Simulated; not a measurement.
PtS:

```
CELL_PARAMETERS angstrom
0.00000 2.66755 2.66755
2.66755 0.00000 2.66755
2.66755 2.66755 0.00000
ATOMIC_POSITIONS crystal
Pt 0.50000 0.50000 0.50000
S 0.00000 0.00000 0.00000
```

The cell comes from a database or a generator and needn't be the stable form of this composition.

```yaml
Program: an electronic-structure code
Task: relaxation of cell and atoms
Functional: BLYP
Potentials_or_basis: built-in PAW
Cutoff: "420 eV (not typed: the program's choice for these potentials)"
k_mesh: 9 × 9 × 9
Occupations: fermi-dirac, width 0.05 eV
Spin: no spin polarisation
```

At the start: volume 18.98 Å³/atom.

Problem. How do energy, volume and symmetry change on relaxing?

Solution. It ends after 6 steps and the volume is 17.38 Å³/atom (-8.4 %); space group Fm-3m (No. 225, to 0.05 Å).

The path:
```csv
step,energy change (eV),largest force (eV/Å),volume (Å³)
1,0.0000,0.0000,37.96
2,-0.0729,0.0000,33.50
3,-0.0906,0.0000,35.01
4,-0.0912,0.0000,34.79
5,-0.0912,0.0000,34.77
6,-0.0907,0.0000,34.77
```

Final structure:
```
Pt S
1.0
     0.00000    2.59054    2.59054
     2.59054    0.00000    2.59054
     2.59054    2.59054    0.00000
Pt S
1 1
Direct
  0.50000 0.50000 0.50000
  0.00000 0.00000 0.00000
```

Caveat: the plane-wave basis is chosen anew once the cell has moved, so the energies of steps on either side of that aren't comparable; the PAW data sets come from PBE, with cores solved anew for the run's functional, which leaves a small shift of forces and pressure.

Time and hardware: the BLYP cell relaxation behind this (2 atoms in its input) took 4.5 s of wall time on 2 threads of AMD EPYC 7R43 (Zen 3), with a peak memory of 0.37 GiB. The command was `dft run input.yaml --threads 2 --pin off --max-ram 5632MiB --backend cpu --events-out ev --progress --plain --runs-dir out`. The host was shared, and the program was a development build.
